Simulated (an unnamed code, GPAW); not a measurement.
InBi: PBE in single-zeta orbitals, run from Python

These are simulated results from GPAW 26.7.0, not measurements. The cell was built from a prototype and was relaxed with r2SCAN in plane waves (unnamed code). It may be hypothetical. It is a single sheet, repeated along a and b, with vacuum along c. All runs are without spin polarisation.

In-plane lattice: a = 4.749 Å, b = 4.749 Å, γ = 120.0°; thickness between the outer nuclei 0.83 Å. Around In lie 3 Bi at 2.87 Å; around Bi lie 3 In at 2.87 Å.

The basis is minimal: single zeta, one radial function for each shell that the log's basis lists. It describes the filled bands fairly and the empty ones poorly.

Input script:

```python
import json
from ase import Atoms
from gpaw import GPAW, PW, FermiDirac

atoms = Atoms(['In', 'Bi'],
              cell=[[4.748723, -0.0, -0.0], [-2.374361, 4.112514, -0.0], [-0.0, -0.0, 24.6]],
              scaled_positions=[[0.333333, 0.666667, 0.316381], [0.666667, 0.333333, 0.350286]],
              pbc=True)
calc = GPAW(mode='lcao', basis='sz(dzp)', h=0.2, xc='PBE', kpts={'size': (6, 6, 1), 'gamma': True},
            occupations=FermiDirac(0.02), maxiter=100, legacy_gpaw=True, txt='gpaw.txt')
atoms.calc = calc
res = {'energy': atoms.get_potential_energy(force_consistent=True)}
res['electrons'] = calc.get_number_of_electrons()
res['k'] = calc.get_ibz_k_points().tolist()
res['levels'] = [calc.get_eigenvalues(kpt=i).tolist() for i in range(len(res['k']))]
points = [[0.0, 0.0, 0.0], [0.5, 0.0, 0.0], [0.333333, 0.333333, 0.0]]
bands = calc.fixed_density(kpts=points, symmetry='off', txt='bands.txt')
res['points'] = [bands.get_eigenvalues(kpt=i).tolist() for i in range(len(points))]
json.dump(res, open('results.json', 'w'))
print('free energy (eV):', round(res['energy'], 5))
```

Command: `python run.py`.

The log gpaw.txt, trimmed of paths, versions and times, then the last line on the terminal. An iter line gives the energy in eV and the logarithms of the changes of orbitals (plane waves alone) and density (c: converged):

```
___ ___ ___ _ _ _
 |   |   |_  | | | |

 | | | | | . | | | |

 |__ |  _|___|_____|  26.7.0
 |___|_|

Input parameters:
  basis: sz(dzp)
  h: 0.2
  kpts: {gamma: True,
         size: (6, 6, 1)}
  maxiter: 100
  mode: lcao
  occupations: {fixmagmom: False,
                name: fermi-dirac,
                width: 0.02}
  xc: PBE

System changes: positions, numbers, cell, pbc, initial_charges, initial_magmoms

Initialize ...

species:
  In:
    name:    Indium
    Z:       49.0
    valence: 13
    core:    36
    charge:  0.0  # [|e|]
    compensation charges:
      type: gauss
      rc: 0.36  # [Å]
      lmax: 2
    cutoffs:
      filter: 2.09  # [Å]
      core: 2.48  # [Å]
    projectors
    | kind |    occ | energy [eV] | rcut [Å] |

    |------|--------|-------------|----------|

    |   5s |  2.000 |      -8.203 |    1.185 |

    |   5p |  1.000 |      -2.521 |    1.244 |

    |   4d | 10.000 |     -18.629 |    1.148 |

    |    s |        |      19.008 |    1.185 |

    |    p |        |      24.691 |    1.244 |

    |    d |        |       8.583 |    1.148 |

    LCAO basis set for In:
      Name: sz(dzp)
      Number of radial functions: 3
      Number of spherical harmonics: 9
        l=0, rc=7.7188 Bohr: 5s-sz confined orbital
        l=1, rc=10.7500 Bohr: 5p-sz confined orbital
        l=2, rc=4.4219 Bohr: 4d-sz confined orbital
      Number of RI-basis functions 0

  Bi:
    name:    Bismuth
    Z:       83.0
    valence: 15
    core:    68
    charge:  0.0  # [|e|]
    compensation charges:
      type: gauss
      rc: 0.38  # [Å]
      lmax: 2
    cutoffs:
      filter: 2.23  # [Å]
      core: 2.33  # [Å]
    projectors
    | kind |    occ | energy [eV] | rcut [Å] |

    |------|--------|-------------|----------|

    |   6s |  2.000 |     -14.385 |    1.286 |

    |   6p |  3.000 |      -4.580 |    1.275 |

    |   5d | 10.000 |     -27.119 |    1.349 |

    |    s |        |      12.827 |    1.286 |

    |    p |        |      22.631 |    1.275 |

    |    d |        |       0.093 |    1.349 |

    LCAO basis set for Bi:
      Name: sz(dzp)
      Number of radial functions: 3
      Number of spherical harmonics: 9
        l=0, rc=6.4219 Bohr: 6s-sz confined orbital
        l=1, rc=8.9531 Bohr: 6p-sz confined orbital
        l=2, rc=4.2344 Bohr: 5d-sz confined orbital
      Number of RI-basis functions 0

Reference energy: -744823.802613  # eV

Spin-paired calculation

Convergence criteria:
 Maximum [total energy] change in last 3 cyles: 0.0005 eV / valence electron
 Maximum integral of absolute [dens]ity change: 0.0001 electrons / valence electron
 Maximum integral of absolute [eigenst]ate change: 4e-08 eV^2 / valence electron
 Maximum number of scf [iter]ations: 100
 (Square brackets indicate name in SCF output, whereas a 'c' in
 the SCF output indicates the quantity has converged.)

Symmetries present (total): 1

  ( 1  0  0)
  ( 0  1  0)
  ( 0  0  1)

36 k-points: 6 x 6 x 1 Monkhorst-Pack grid + [1/12,1/12,0.000000]
20 k-points in the irreducible part of the Brillouin zone
       k-points in crystal coordinates                weights
   0:     0.00000000    0.00000000    0.00000000          1/36
   1:     0.00000000    0.16666667    0.00000000          2/36
   2:     0.00000000    0.33333333    0.00000000          2/36
   3:     0.00000000    0.50000000    0.00000000          1/36
   4:     0.16666667   -0.33333333    0.00000000          2/36
   5:     0.16666667   -0.16666667    0.00000000          2/36
   6:     0.16666667    0.00000000    0.00000000          2/36
   7:     0.16666667    0.16666667    0.00000000          2/36
   8:     0.16666667    0.33333333    0.00000000          2/36
   9:     0.16666667    0.50000000    0.00000000          2/36
          ...
  19:     0.50000000    0.50000000    0.00000000          1/36

Wave functions: LCAO
  Diagonalizer: Serial LAPACK
  Atomic Correction: dense with blas
  Data-type: complex

Occupation numbers: Fermi-Dirac:
  width: 0.0200  # eV

Eigensolver
   LCAO using direct dense diagonalizer

Densities:
  Coarse grid: 20*20*124 grid
  Fine grid: 40*40*248 grid
  Total Charge: 0.000000

Density mixing:
  Method: separate
  Backend: msr1
  Linear mixing parameter: 0.05
  old densities: 10
  Width of damping distribution: 1.1
  Damping of long wavelength oscillations: 20

Hamiltonian:
  XC and Coulomb potentials evaluated on a 40*40*248 grid
  Using the PBE Exchange-Correlation functional
  Interpolation: tri-quintic (5. degree polynomial)
  Poisson solver: FastPoissonSolver using
    Stencil: 8*3+1=25 point O(h^6) finite-difference Laplacian
    FFT axes: [np.int64(0), np.int64(1), np.int64(2)]
    FST axes: []

XC parameters: PBE with 2 nearest neighbor stencil

Total number of cores used: 1

Number of atoms: 2
Number of atomic orbitals: 18
Number of bands in calculation: 18
Number of valence electrons: 28
Bands to converge: occupied
Positions:
   0 In    -0.000002    2.741677    7.782973    ( 0.0000,  0.0000,  0.0000)
   1 Bi     2.374364    1.370837    8.617036    ( 0.0000,  0.0000,  0.0000)

Unit cell:
           periodic     x           y           z      points  spacing
  1. axis:    yes    4.748723   -0.000000   -0.000000    20     0.2056
  2. axis:    yes   -2.374361    4.112514   -0.000000    20     0.2056
  3. axis:    yes   -0.000000   -0.000000   24.600000   124     0.1984

  Lengths:   4.748723   4.748722  24.600000
  Angles:   90.000000  90.000000 119.999999

Effective grid spacing dv^(1/3) = 0.2132

iter:   1    -4.107522        c
iter:   2    -4.091991        c -1.44
iter:   3    -4.036703        c -1.48
iter:   4    -4.034325        c -2.07
iter:   5    -4.033991c       c -2.96
iter:   6    -4.033985c       c -3.57
iter:   7    -4.033983c       c -4.08c

Converged after 7 iterations.

Energy contributions relative to reference atoms: (reference = -744823.802613)

Kinetic:        +73.561167
Potential:      -67.706183
External:        +0.000000
XC:             -10.036864
Entropy (-ST):   -0.000022
Local:           +0.147907
SIC:             +0.000000
--------------------------
Free energy:     -4.033994
Extrapolated:    -4.033983

Showing only first 2 kpts
 Kpt  Band  Eigenvalues  Occupancy
  0    12     -3.36688    1.99890
  0    13     -3.36636    1.99887
  0    14     -3.08231    0.00240
  0    15      0.21173    0.00000

  1    12     -4.42698    2.00000
  1    13     -3.74512    2.00000
  1    14     -1.65898    0.00000
  1    15     -0.12083    0.00000

Fermi level: -3.21678

Gap: 0.284 eV
Transition (v -> c):
  (s=0, k=0, n=13, [0.00, 0.00, 0.00]) -> (s=0, k=0, n=14, [0.00, 0.00, 0.00])
No difference between direct/indirect transitions

free energy (eV): -4.03399
```

The gap in the log is over the mesh alone; results.json adds the listed points. PBE in single-zeta orbitals gives a gap of 0.28 eV. On the same cell, plane-wave PBE (unnamed code, 6×6×1 k points and the special points) gives a gap of 0.19 eV and r2SCAN a gap of 0.45 eV; on shared hosts these took about 7.2 and 18 core-seconds on the 2-atom cell. Spin-orbit coupling, left out in all these runs, can cut or reorder the gap by tenths of an eV, up to about 1 eV with Pb or Bi.

Spin-orbit coupling is left out; in compounds of Pb, Bi, Tl or Hg it can lower a gap by up to about 1 eV, split its edges or invert the bands.
